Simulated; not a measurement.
Theory: DFT PBE, scalar-relativistic, plane waves, PAW. Settings: cutoff 420 eV, Γ-centred meshes spaced at most about 0.3 Å⁻¹ (2π included), Gaussian smearing. No spin polarisation.

All energies are static (0 K, no zero-point motion).

Two forms of Cd₅HgSe₆ were relaxed alike.

A.

```
CELL_PARAMETERS angstrom
4.39074 0.00000 0.00000
-2.19537 3.80250 0.00000
0.00000 0.00000 21.50052
ATOMIC_POSITIONS crystal
Cd 0.33333 0.66667 0.00095
Cd 0.33333 0.66667 0.66865
Cd 0.66667 0.33333 0.16698
Cd 0.66667 0.33333 0.50237
Cd 0.66667 0.33333 0.83479
Hg 0.33333 0.66667 0.33536
Se 0.33333 0.66667 0.12604
Se 0.33333 0.66667 0.46145
Se 0.33333 0.66667 0.79373
Se 0.66667 0.33333 0.29226
Se 0.66667 0.33333 0.62755
Se 0.66667 0.33333 0.95987
```

B.

```
CELL_PARAMETERS angstrom
4.39002 0.00000 0.00000
-2.19501 3.80187 0.00000
0.00000 0.00000 21.48880
ATOMIC_POSITIONS crystal
Cd 0.00000 0.00000 0.99946
Cd 0.33333 0.66667 0.83325
Cd 0.66667 0.33333 0.66706
Cd 0.00000 0.00000 0.50069
Cd 0.66667 0.33333 0.16554
Hg 0.33333 0.66667 0.33371
Se 0.33333 0.66667 0.95815
Se 0.66667 0.33333 0.79196
Se 0.00000 0.00000 0.62572
Se 0.33333 0.66667 0.45962
Se 0.66667 0.33333 0.29047
Se 0.00000 0.00000 0.12437
```

Problem. Which would you expect to be lower, and how large is the difference?

Solution. They are level within the accuracy (2 meV/atom apart, with B the lower in these runs). A has Cd and Hg ordered on wurtzite sites, space group P3m1 (No. 156), 29.9 Å³/atom and a gap of 0.14 eV on its mesh; B has Cd and Hg ordered on zinc blende sites, space group P3m1 (No. 156), 29.9 Å³/atom and a gap of 0.09 eV. In A, around Cd on its first site lie 4 Se at 2.68–2.69 Å; around Hg lie 4 Se at 2.70–2.71 Å; Se on its first site has 4 Cd at 2.68–2.69 Å; 9 more sites not described. In B, Cd on its first site is surrounded by 4 Se at 2.68–2.69 Å; around Hg lie 4 Se at 2.70–2.71 Å; Se on its first site is surrounded by 4 Cd at 2.68–2.69 Å; 9 more sites not described. Both come from invented guesses.

These runs have no spin–orbit coupling, which can matter for Hg. Kohn–Sham gaps at this level usually fall short of measured ones. The missing spin–orbit coupling can work the other way here. Cells relaxed within their symmetry can be saddle points.
